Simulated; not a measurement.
Two free-standing sheets computed with a plane-wave code: PbI2 (1T monolayer, relaxed with r2SCAN, a = 4.626 Å); ScBi (honeycomb monolayer, relaxed with r2SCAN, a = 4.867 Å). Levels count from the vacuum; they are Kohn-Sham or hybrid levels of free sheets, without interface dipoles, strain from stacking or quasiparticle shifts. Simulated, non-magnetic, generated structures, which need not be known phases.

```tsv
level	PbI2 valence top (eV)	PbI2 conduction bottom (eV)	ScBi valence top (eV)	ScBi conduction bottom (eV)
PBE	-6.41	-3.88	-4.87	-3.36
r2SCAN	-6.70	-3.76	-5.10	-3.28
HSE06	-6.98	-3.72	-5.29	-3.13
HSE06+SOC	-6.83	-4.39	-4.96	-3.16
PBE0	-7.33	-3.41	-5.65	-2.80
```

Work out the band offsets of the pair with HSE06+SOC.
Valence offset: -4.96 − (-6.83) = 1.87 eV, with ScBi on top. Conduction offset: |-4.39 − (-3.16)| = 1.23 eV, with PbI2 lower.

Which type of alignment is that, and where do carriers collect?
Type II: holes collect in ScBi and electrons in PbI2, across an interlayer gap of -4.39 − (-4.96) = 0.57 eV. All levels in the table give this type.

What is the lattice mismatch?
(4.867 − 4.626)/4.626 = +5.2 %, so a stack forms a moiré pattern or strains both layers.

Do the edges of PbI2 straddle the water redox levels at pH 0, −4.44 and −5.67 eV?
The conduction bottom, -4.39 eV, lies 0.05 eV above H⁺/H₂, and the valence top, -6.83 eV, 1.16 eV below O₂/H₂O: too close to call, since an edge lies within 0.15 eV of a redox level.

Only the levels marked +SOC include spin-orbit coupling.

Where an edge lies off the special points, it is a point of the mesh or the k point where a search put PBE's edge or least direct gap, reused for the other functionals, whose own edges may lie a little apart; PBE's own value is read along its path and can be a few hundredths of an eV high.

Cost: 14 timed runs behind this (inputs of 2 to 3 atoms) took 6.5 s to 2.2 min of wall time each (median 24 s), on 2 threads of AMD EPYC 7R13 (Zen 3), plus one NVIDIA H100 GPU for 10 of the runs. Among them: PBE band structure (2 runs), 6.5 to 7.1 s each on 2 threads; HSE06 single point (2 runs), 48 to 81 s each on one NVIDIA H100 GPU, with 2 threads. The times give a sense of scale, and aren't a controlled comparison. The hosts were shared, so the times are rough. The program was a development build.
